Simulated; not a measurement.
Bi2S3 with one atom moved — 209Bi NMR of the central transition

Cell: a COD entry, relaxed with PBE at fixed cell and then changed (atom 20 (S) moved by 0.15 Å).

```yaml
crystal:
  lattice:
    - [11.34500, 0.00000, 0.00000]
    - [0.00000, 3.99400, 0.00000]
    - [0.00000, 0.00000, 11.19300]
  atoms:
    - { symbol: Bi, position: [0.48665, 0.25000, 0.32507] }
    - { symbol: Bi, position: [0.01335, 0.75000, 0.82507] }
    - { symbol: Bi, position: [0.98665, 0.25000, 0.17493] }
    - { symbol: Bi, position: [0.51335, 0.75000, 0.67493] }
    - { symbol: Bi, position: [0.33875, 0.75000, 0.03200] }
    - { symbol: Bi, position: [0.16125, 0.25000, 0.53200] }
    - { symbol: Bi, position: [0.83875, 0.75000, 0.46800] }
    - { symbol: Bi, position: [0.66125, 0.25000, 0.96800] }
    - { symbol: S, position: [0.28446, 0.25000, 0.19216] }
    - { symbol: S, position: [0.21554, 0.75000, 0.69216] }
    - { symbol: S, position: [0.78446, 0.25000, 0.30784] }
    - { symbol: S, position: [0.71554, 0.75000, 0.80784] }
    - { symbol: S, position: [0.54977, 0.75000, 0.12916] }
    - { symbol: S, position: [0.95023, 0.25000, 0.62916] }
    - { symbol: S, position: [0.04977, 0.75000, 0.37084] }
    - { symbol: S, position: [0.45023, 0.25000, 0.87084] }
    - { symbol: S, position: [0.37796, 0.75000, 0.44378] }
    - { symbol: S, position: [0.12204, 0.25000, 0.94378] }
    - { symbol: S, position: [0.87796, 0.75000, 0.05622] }
    - { symbol: S, position: [0.63526, 0.25000, 0.55622] }
```

Atom numbers follow the list; atoms alike are taken as one site, whose name carries the number of the first.

All values are calculated (DFT, PBE, plane waves and PAW, scalar-relativistic, 420 eV cutoff, Γ-centred 3×7×3 k-points, Fermi–Dirac smearing 0.02 eV), not measured.

209Bi has I = 9/2 and Q = -516.0 mb (Pyykkö 2018); at 23.5 T its Larmor frequency is ν₀ = 163.6 MHz (from the bare nuclear moment; shielding lowers the observed one by a per cent or two). Only the quadrupole interaction is simulated: positions count from each site's isotropic chemical shift, and shift anisotropy, dipolar and J coupling are left out.

(1) Simulate the second-order pattern (static powder, Gaussian broadening 100 kHz) of site Bi6 (7 S at 2.63–3.32 Å).

## Answers

(1) The calculation gives C_Q = 254 MHz and η = 0.07, so ν_Q = 10.6 MHz and the centre of gravity lies at -3360 ppm (-550 kHz).

| offset (kHz) | height |
| --- | --- |
| -2139.8 | 0 |
| -2030.0 | 5 |
| -1920.3 | 49 |
| -1810.5 | 81 |
| -1700.7 | 100 |
| -1590.9 | 73 |
| -1481.2 | 57 |
| -1371.4 | 50 |
| -1261.6 | 45 |
| -1151.8 | 42 |
| -1042.1 | 40 |
| -932.3 | 38 |
| -822.5 | 37 |
| -712.8 | 36 |
| -603.0 | 35 |
| -493.2 | 34 |
| -383.4 | 34 |
| -273.7 | 34 |
| -163.9 | 34 |
| -54.1 | 33 |
| 55.7 | 27 |
| 165.4 | 27 |
| 275.2 | 29 |
| 385.0 | 30 |
| 494.7 | 33 |
| 604.5 | 36 |
| 714.3 | 42 |
| 824.1 | 52 |
| 933.8 | 82 |
| 1043.6 | 66 |
| 1153.4 | 5 |
| 1263.2 | 0 |

Spin–orbit coupling is left out, which by the program's warning shifts gradients at and beside heavy atoms such as Bi by some per cent, and by up to a factor of two. Newer work puts Q(²⁰⁹Bi) near −420 mb, which would lower these couplings by about a fifth. The atoms aren't relaxed after the move (largest force 0.8 eV/Å).

Timing: the run behind this (20 atoms in its input) took 2.5 min of wall time on 2 threads of Intel Xeon at 2.5 GHz (Skylake/Cascade Lake), with a peak memory of 1.5 GiB. Launch command: `dft run input.yaml --threads 2 --pin off --max-ram 5120MiB --backend cpu --events-out ev --progress --plain --runs-dir out`. The host was shared with other jobs. The program was a development build.
